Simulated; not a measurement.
Level of theory: DFT PBE, scalar-relativistic, plane waves, PAW. All cells share a 420 eV cutoff and Γ-centred k meshes spaced at most about 0.3 Å⁻¹ (about 0.25 or finer for metals, 2π included). Spin is collinear in cells that carry moments; the others ran without spin or lost their moments.

All energies are static (0 K, no zero-point motion).

Question: Which of these relaxed structures of La3RuN4 is the lowest in energy?
A.
(parallel moments up to 0.6 μB)
```
CELL_PARAMETERS angstrom
5.34387 0.00000 0.00000
0.00000 5.34387 0.00000
0.00000 0.00000 5.34387
ATOMIC_POSITIONS crystal
La 0.00000 0.50000 0.50000
La 0.50000 0.50000 0.00000
La 0.50000 0.00000 0.50000
Ru 0.00000 0.00000 0.00000
N 0.21034 0.78966 0.78966
N 0.78966 0.78966 0.21034
N 0.78966 0.21034 0.78966
N 0.21034 0.21034 0.21034
```

B.
(no moments)
```
CELL_PARAMETERS angstrom
3.91077 0.00000 0.00000
0.00000 3.91077 0.00000
0.00000 0.00000 9.58546
ATOMIC_POSITIONS crystal
La 0.50000 0.50000 0.30846
La 0.00000 0.00000 0.00000
La 0.50000 0.50000 0.69154
Ru 0.00000 0.00000 0.50000
N 0.50000 0.00000 0.50852
N 0.00000 0.50000 0.49148
N 0.50000 0.00000 0.15057
N 0.00000 0.50000 0.84943
```

Answer: B. The other, A, lies 0.30 eV/atom higher. Forms: B P-4m2; A P-43m. Counting N atoms around La and Ru (those within 1.25 times the shortest such distance or 1.15 times the sum of covalent radii, 1.27 where that leaves under three; a slash parts the counts of unlike sites): B has La 4/6, Ru 4; A has La 4, Ru 4. Both come from invented guesses.

Another magnetic order may lie lower. Cells relaxed within their symmetry can be saddle points. Some types were kept out of the candidates beforehand, so the set may lack a known form.
